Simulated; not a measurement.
An input:

```yaml
crystal:
  lattice:
    - [4.0280894411, 0.0, 0.0]
    - [-2.0140447205, 3.4884277847, 0.0]
    - [0.0, 0.0, 2.5253319785]
  atoms:
    - { symbol: Mn, position: [0.0, 0.0, 0.0] }
    - { symbol: Mn, position: [0.3333333333, 0.6666666667, 0.5] }
    - { symbol: Mn, position: [0.6666666667, 0.3333333333, 0.5] }
hamiltonian:
  xc: revpbe
  pseudopotentials:
    kind: paw
    paw:
      Mn: "pseudopotentials/Mn.paw"
basis:
  ecutwfc: 420
  fft_grid_basis: typed
kpoints:
  mp_grid: { grid: [10, 10, 14], shift: [0, 0, 0] }
magnetization:
  spin_polarized: false
scf:
  occupations: { method: fermi_dirac, width: 0.1 }
  lower_state_search: "off"
output:
  stress: true
```

Output

```
Engine: dft, x86_64-unknown-linux-gnu
Pseudopotentials: kind: paw
Pseudopotential: Mn, paw, valence charge 15, recommended cutoff 420 eV (normal) 
Functional definition: revPBE
  parameter kappa = 1.245
  parameter beta = 0.06672455060314922
  exchange = pbe_x(kappa = kappa, mu = beta*pi^2/3)
  correlation = pbe_c(beta = beta)
Crystal: 3 atoms, lattice volume = 35.485 Å³
Basis set: ecut = 420 eV, 693 PW (Γ)
Bands: 27, of which v1, the nominal top of the filled ones, is band 23 counted from 1 (22 counted from 0)
Symmetry: 24 space group operations
Space group: P6/mmm (ITA 191), of the structure as read, at distance tolerance 3.3e-5 Å
k-points: 112 of 1400
Non-local potential: Mn, projectors of the file, l = 0: 3, l = 1: 2, l = 2: 3, l = 3: 1
PAW form: soft (Blöchl's): semilocal exchange-correlation on the pseudo side does not see the compensation charge
PAW frozen core: Mn, regenerated for the run's functional, and the local potential with it (the file was generated under x = pbe(κ = 0.804, μ = 0.2195149727645171), c = pbe(β = 0.06672455060314922))
PAW one-centre angular grid: Mn, 590 points (default); XC on 64 Gauss nodes
Initial density: superposition of atomic densities (neutral atoms: chi_scale 0, normalization atom), corrected by the library's trained network
Initial wavefunctions: pseudopotential atomic-orbital guess
Functional: x = revpbe(κ = 1.245, μ = 0.2195149727645171), c = pbe(β = 0.06672455060314922)
SCF iter   1: F=—  HF=-11705.952523 eV  |F-HF|=—  |Δ(HF+E_count)|=         —  Δρ=8.38e-3  dr2=1.62e-2  ethr=1.77e-3  ⟨swp⟩=3.4  Hψ=9345  notcnv=0
SCF iter   2: F=—  HF=-11705.951679 eV  |F-HF|=—  |Δ(HF+E_count)|=   8.44e-4  Δρ=3.60e-3  dr2=2.88e-3  ethr=3.60e-5  ⟨swp⟩=2.1  Hψ=6840  notcnv=0
SCF iter   3: F=—  HF=-11705.952024 eV  |F-HF|=—  |Δ(HF+E_count)|=   3.45e-4  Δρ=1.15e-3  dr2=2.49e-4  ethr=6.39e-6  ⟨swp⟩=1.3  Hψ=3100  notcnv=0
SCF iter   4: F=—  HF=-11705.952031 eV  |F-HF|=—  |Δ(HF+E_count)|=   6.24e-6  Δρ=3.62e-4  dr2=2.91e-5  ethr=5.54e-7  ⟨swp⟩=2.0  Hψ=4530  notcnv=0
SCF iter   5: F=—  HF=-11705.952027 eV  |F-HF|=—  |Δ(HF+E_count)|=   3.65e-6  Δρ=1.13e-4  dr2=2.31e-6  ethr=6.48e-8  ⟨swp⟩=2.0  Hψ=4121  notcnv=0
SCF iter   6: F=—  HF=-11705.952027 eV  |F-HF|=—  |Δ(HF+E_count)|=   2.67e-7  Δρ=2.53e-5  dr2=1.50e-7  ethr=5.14e-9  ⟨swp⟩=2.0  Hψ=4365  notcnv=0
SCF iter   7: F=-11705.952027 eV  HF=-11705.952027 eV  |F-HF|=2.50e-9  |Δ(HF+E_count)|=   4.53e-9  Δρ=4.52e-6  dr2=3.57e-9  ethr=2.22e-10  ⟨swp⟩=4.2  Hψ=11182  notcnv=0
SCF 1 converged in 7 iterations: F = -11705.952027 eV  dr2 = 3.57e-9
SCF converged after 7 iterations
Free energy (F): -11705.952027 eV
Harris-Foulkes:  -11705.952027 eV  (|F-HF|=2.50e-9)
Internal energy: -11705.821656 eV  (E = F + TS)
E sigma→0 (E₀):  -11705.886842 eV
Entropy (-TS):   -0.130371 eV (-43.457 meV/atom)
Fermi energy:    18.162521 eV
--- Per-component energies (eV) ---
  E_band       = -562.614721
  E_kinetic    = 918.174401
  E_local      = -5011.795248  (includes V_loc(G=0)·N_el)
  E_nonlocal   = 709.514567
  E_hartree    = 2071.288081
  E_xc         = -344.272786
  E_vxc        = -440.562840  (∫ρ·V_xc dr)
  E_paw        = -3900.420419  (= ΣΔE_a)
  E_vpaw       = -880.519289  (= ΣTr[D̂ρ^β])
  E_aug_tail   = -0.000030  (compensation charges beyond the density's cutoff)
  E_ewald      = -6148.203628
  E_core_change = -0.106595  (= ΣΔE_core)
  E_smearing   = -0.130371  (= −TS)
  E_closure    = -0.000000  (closes the sum)
  Σ components = -11705.952027   (vs F -11705.952027, Δ=0.00e0)
--- Stress (GPa, compression-positive) ---
      -17.355634       0.000000       0.000000
        0.000000     -17.355634       0.000000
        0.000000       0.000000     -16.202529
  P = ⅓ Tr σ = -16.9713 GPa (-169.713 kbar)
```

The revPBE equation of state behind this (3 atoms in its input) took 2.7 s on 2 threads of Intel Xeon Platinum 8259CL (Skylake/Cascade Lake). The host was shared, so the time is rough. The program was a development build.
